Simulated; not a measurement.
Computed with an electronic-structure code, DFT PBE, scalar-relativistic, plane waves, PAW. Settings: cutoff 420 eV, Γ-centred meshes spaced at most about 0.3 Å⁻¹, and about 0.25 Å⁻¹ or finer for metals (2π included), Gaussian smearing. Collinear spin in cells that started with moments and kept them past the coarse steps, no spin elsewhere.

These are static total energies at zero pressure.

Two relaxed structures of Al4FeCo3:

A. (no spin)

```
CELL_PARAMETERS angstrom
4.03613 0.00000 0.00000
0.00000 4.03613 0.00000
0.00000 0.00000 5.71132
ATOMIC_POSITIONS crystal
Al 0.00000 0.50000 0.75281
Al 0.00000 0.50000 0.24719
Al 0.50000 0.00000 0.75281
Al 0.50000 0.00000 0.24719
Fe 0.50000 0.50000 0.00000
Co 0.00000 0.00000 0.00000
Co 0.00000 0.00000 0.50000
Co 0.50000 0.50000 0.50000
```

B. (site moments Fe 0.4 μB)

```
CELL_PARAMETERS angstrom
2.85452 0.00000 0.00000
0.00000 2.85452 0.00000
0.00000 0.00000 11.43751
ATOMIC_POSITIONS crystal
Al 0.00000 0.00000 0.87463
Al 0.00000 0.00000 0.12537
Al 0.00000 0.00000 0.37641
Al 0.00000 0.00000 0.62359
Fe 0.50000 0.50000 0.50000
Co 0.50000 0.50000 0.00000
Co 0.50000 0.50000 0.24836
Co 0.50000 0.50000 0.75164
```

**Question.** Which placement of the atoms is lower in energy, and by how much?

**Answer.** A is lower, by 10 meV/atom. The two share one framework of sites and differ in which element sits where. A has space group P4/mmm (No. 123), 11.6 Å³/atom and no gap on its mesh; B has space group P4/mmm (No. 123), 11.6 Å³/atom and no gap. Counting all near atoms (those within 1.25 times the shortest distance at each site; a plus sign parts nearer from farther groups), A and B both have Al 8+6, Fe 8+6, Co 8+6. Their magnetic states differ too. Both come from invented guesses.

The k mesh leaves some 4 meV/atom of noise in the energy of each metallic cell. Another magnetic order may lie lower. Trial moments died out on the coarse mesh in P4/mmm; another magnetic start might hold. Cells relaxed within their symmetry can be saddle points.

Wall time of the runs with 8 atoms in the input, where recorded: PBE single point, 54 s; PBE cell relaxation (2 runs), 1.7 to 9.3 min each. They ran on one thread of Intel Xeon Platinum 8259CL (Skylake/Cascade Lake). Launch command: `dft run input.yaml --threads 1 --pin off --max-ram 2560MiB --backend cpu --events-out ev --progress --plain --runs-dir out`. The times give a sense of scale, and aren't a controlled comparison. The hosts were shared, and the program was a development build.
